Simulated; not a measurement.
Crystal: AlRu.

```xyz
2
Lattice="2.8507 0.0000 0.0000 0.0000 2.8507 0.0000 0.0000 0.0000 3.8660" Properties=species:S:1:pos:R:3 pbc="T T T"
Al    1.4254    1.4254    1.9330
Ru    0.0000    0.0000    0.0000
```

The cell was built by a generator and needn't be a form met in nature.

```yaml
Program: an electronic-structure code
Task: relaxation of cell and atoms
Functional: B3LYP
Potentials_or_basis: built-in PAW
Cutoff: "420 eV (not typed: the program's choice for these potentials)"
k_mesh: 5 × 5 × 4
Occupations: fermi-dirac, width 0.05 eV
Spin: no spin polarisation
```

At the start: volume 15.71 Å³/atom.

Task: How do energy, volume and symmetry change on relaxing?

Result: It ends after 11 steps and the volume is 13.52 Å³/atom (-14.0 %); space group Pm-3m (No. 221, to 0.05 Å).

The path:
| step | energy change (eV) | largest force (eV/Å) | volume (Å³) |
| --- | --- | --- | --- |
| 1 | 0.0000 | 0.0000 | 31.42 |
| 2 | -0.2414 | 0.0000 | 28.64 |
| 3 | -0.5078 | 0.0000 | 27.69 |
| 4 | -0.8412 | 0.0000 | 27.41 |
| 5 | -1.0210 | 0.0000 | 26.76 |
| 6 | -1.0615 | 0.0000 | 26.92 |
| 7 | -1.0617 | 0.0000 | 27.05 |
| 8 | -1.0618 | 0.0000 | 27.03 |
| 9 | -1.0620 | 0.0000 | 27.03 |
| 10 | -1.0620 | 0.0000 | 27.03 |
| 11 | -1.0620 | 0.0000 | 27.03 |

Final structure:
```xyz
2
Lattice="2.9991 0.0000 0.0000 0.0000 2.9991 0.0000 0.0000 0.0000 3.0054" Properties=species:S:1:pos:R:3 pbc="T T T"
Al    1.4995    1.4995    1.5027
Ru    0.0000    0.0000    0.0000
```

Caveat: the k mesh is coarse (spacing up to 0.44 Å⁻¹), so the values aren't converged, least of all with exact exchange; the plane-wave basis is chosen anew once the cell has moved, so the energies of steps on either side of that aren't comparable; the PAW data sets come from PBE, with cores solved anew for the run's functional, which leaves a small shift of forces and pressure.

Time and hardware: the B3LYP cell relaxation behind this (2 atoms in its input) needed 88 s of wall time on one NVIDIA H100 GPU, with 2 threads of AMD EPYC 7R13 (Zen 3). The host was shared with other jobs. The program was a development build.
